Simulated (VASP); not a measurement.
Crystal: AlCl.

```
CELL_PARAMETERS angstrom
0.00000 2.84863 2.84863
2.84863 0.00000 2.84863
2.84863 2.84863 0.00000
ATOMIC_POSITIONS crystal
Al 0.50000 0.50000 0.50000
Cl 0.00000 0.00000 0.00000
```

The cell was built by a generator and needn't be a form met in nature.

* Program: VASP 6.6.1
* Task: relaxation of cell and atoms
* Functional: PBE
* Dispersion: TS
* Potentials or basis: VASP PAW PBE potentials, release 64 (Al, Cl)
* Cutoff: 600 eV
* k mesh: 8 × 8 × 8
* Occupations: fermi-dirac, width 0.05 eV
* Spin: no spin polarisation

At the start: pressure 5.0 GPa; volume 23.12 Å³/atom.

Q: How do energy, volume and symmetry change on relaxing?

A: Over 4 steps the energy falls by 61.3 meV/atom and the volume is 27.41 Å³/atom (+18.6 %); space group Fm-3m (No. 225, to 0.05 Å).

Step by step:
| step | energy change (eV) | largest force (eV/Å) | pressure (GPa) | volume (Å³) |
| --- | --- | --- | --- | --- |
| 1 | 0.0000 | 0.0000 | 5.01 | 46.23 |
| 2 | -0.1028 | 0.0000 | 1.78 | 51.24 |
| 3 | -0.1176 | 0.0000 | -0.82 | 56.73 |
| 4 | -0.1225 | 0.0000 | -0.02 | 54.83 |

Final structure:
```yaml
crystal:
  lattice:
    - [0.00000, 3.01527, 3.01527]
    - [3.01527, 0.00000, 3.01527]
    - [3.01527, 3.01527, 0.00000]
  atoms:
    - { symbol: Al, position: [0.50000, 0.50000, 0.50000] }
    - { symbol: Cl, position: [0.00000, 0.00000, 0.00000] }
```

Caveat: the volume moved by over 15 % at a fixed basis, so the end points are rough.

Timing: the VASP run behind this (2 atoms in its input) needed 43 s of wall time on one MPI rank of Intel Xeon Platinum 8488C (Sapphire Rapids). Launch command: `mpirun -np 1 vasp_std > vasp.out`. The host was shared, so the time is rough.
